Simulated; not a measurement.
input.yaml

```yaml
crystal:
  lattice:
    - [-2.3848773322, 2.766301882, 1.4146522958]
    - [2.766301882, -2.3848773322, 1.4146522958]
    - [2.6469472134, 2.6469472134, -0.7160725344]
  atoms:
    - { symbol: Pt, position: [0.0134122132, 0.9865877868, 1.0] }
    - { symbol: Pt, position: [0.7365877868, 0.2634122132, 0.5] }
hamiltonian:
  xc: blyp
  pseudopotentials:
    kind: paw
    paw:
      Pt: "pseudopotentials/Pt.paw"
basis:
  ecutwfc: 420
  fft_grid_basis: typed
kpoints:
  mp_grid: { grid: [14, 14, 10], shift: [0, 0, 0] }
magnetization:
  spin_polarized: false
scf:
  occupations: { method: fermi_dirac, width: 0.1 }
  lower_state_search: "off"
output:
  stress: true
```

Output

```
Engine: dft, x86_64-unknown-linux-gnu
Pseudopotentials: kind: paw
Pseudopotential: Pt, paw, valence charge 18, recommended cutoff 420 eV (normal) 
Functional definition: BLYP
  parameter beta = 0.0042
  parameter a = 0.04918
  parameter b = 0.132
  parameter c = 0.2533
  parameter d = 0.349
  exchange = b88_x(beta = beta)
  correlation = lyp_c(a = a, b = b, c = c, d = d)
Crystal: 2 atoms, lattice volume = 39.984 Å³
Basis set: ecut = 420 eV, 797 PW (Γ), exchange–correlation on 54×54×54 points (8 copies of the dense FFT grid, shifted against one another)
Bands: 22, of which v1, the nominal top of the filled ones, is band 18 counted from 1 (17 counted from 0)
Symmetry: 4 space group operations
Space group: C2/c (ITA 15), of the structure as read, at distance tolerance 3.4e-5 Å
k-points: 534 of 1960
Non-local potential: Pt, projectors of the file, l = 0: 3, l = 1: 2, l = 2: 2, l = 3: 1
PAW form: soft (Blöchl's): semilocal exchange-correlation on the pseudo side does not see the compensation charge
PAW frozen core: Pt, regenerated for the run's functional, and the local potential with it (the file was generated under x = pbe(κ = 0.804, μ = 0.2195149727645171), c = pbe(β = 0.06672455060314922))
PAW one-centre angular grid: Pt, 590 points (default); XC on 64 Gauss nodes
Initial density: superposition of atomic densities (neutral atoms: chi_scale 0, normalization atom), corrected by the library's trained network
Initial wavefunctions: pseudopotential atomic-orbital guess
Functional: x = b88, c = lyp
SCF iter   1: F=—  HF=-25097.863888 eV  |F-HF|=—  |Δ(HF+E_count)|=         —  Δρ=1.03e-2  dr2=2.95e-2  ethr=1.77e-3  ⟨swp⟩=5.0  Hψ=44154  notcnv=0
SCF iter   2: F=—  HF=-25097.863769 eV  |F-HF|=—  |Δ(HF+E_count)|=   1.19e-4  Δρ=6.03e-3  dr2=1.11e-2  ethr=8.20e-5  ⟨swp⟩=1.0  Hψ=16020  notcnv=0
SCF iter   3: F=—  HF=-25097.863086 eV  |F-HF|=—  |Δ(HF+E_count)|=   6.83e-4  Δρ=1.01e-3  dr2=3.58e-4  ethr=3.09e-5  ⟨swp⟩=2.0  Hψ=15995  notcnv=0
SCF iter   4: F=—  HF=-25097.863210 eV  |F-HF|=—  |Δ(HF+E_count)|=   1.24e-4  Δρ=2.25e-4  dr2=2.04e-5  ethr=9.93e-7  ⟨swp⟩=2.5  Hψ=16652  notcnv=0
SCF iter   5: F=—  HF=-25097.863220 eV  |F-HF|=—  |Δ(HF+E_count)|=   1.02e-5  Δρ=5.79e-5  dr2=1.23e-6  ethr=5.67e-8  ⟨swp⟩=2.0  Hψ=16560  notcnv=0
SCF iter   6: F=-25097.863221 eV  HF=-25097.863221 eV  |F-HF|=3.72e-8  |Δ(HF+E_count)|=   6.55e-7  Δρ=1.49e-5  dr2=8.75e-8  ethr=2.78e-10  ⟨swp⟩=4.2  Hψ=42671  notcnv=0
SCF 1 converged in 6 iterations: F = -25097.863221 eV  dr2 = 8.75e-8
SCF converged after 6 iterations
Free energy (F): -25097.863221 eV
Harris-Foulkes:  -25097.863221 eV  (|F-HF|=3.72e-8)
Internal energy: -25097.766795 eV  (E = F + TS)
E sigma→0 (E₀):  -25097.815008 eV
Entropy (-TS):   -0.096425 eV (-48.213 meV/atom)
Fermi energy:    16.427671 eV
--- Per-component energies (eV) ---
  E_band       = -476.038771
  E_kinetic    = 1268.066810
  E_local      = -3764.854013  (includes V_loc(G=0)·N_el)
  E_nonlocal   = 397.247143
  E_hartree    = 1393.524736
  E_xc         = -512.566045
  E_vxc        = -590.020203  (∫ρ·V_xc dr)
  E_paw        = -18967.440551  (= ΣΔE_a)
  E_vpaw       = -573.519921  (= ΣTr[D̂ρ^β])
  E_aug_tail   = 0.000369  (compensation charges beyond the density's cutoff)
  E_ewald      = -4912.024170
  E_core_change = 0.278925  (= ΣΔE_core)
  E_smearing   = -0.096425  (= −TS)
  E_closure    = 0.000000  (closes the sum)
  Σ components = -25097.863221   (vs F -25097.863221, Δ=0.00e0)
--- Stress (GPa, compression-positive) ---
      -14.499626      -0.587338       0.047966
       -0.587338     -14.499626       0.047966
        0.047966       0.047966     -14.806752
  P = ⅓ Tr σ = -14.6020 GPa (-146.020 kbar)
```

Time and hardware: the BLYP equation of state behind this (2 atoms in its input) took 7.4 s of wall time on 2 threads (processor not recorded). The program was a development build.
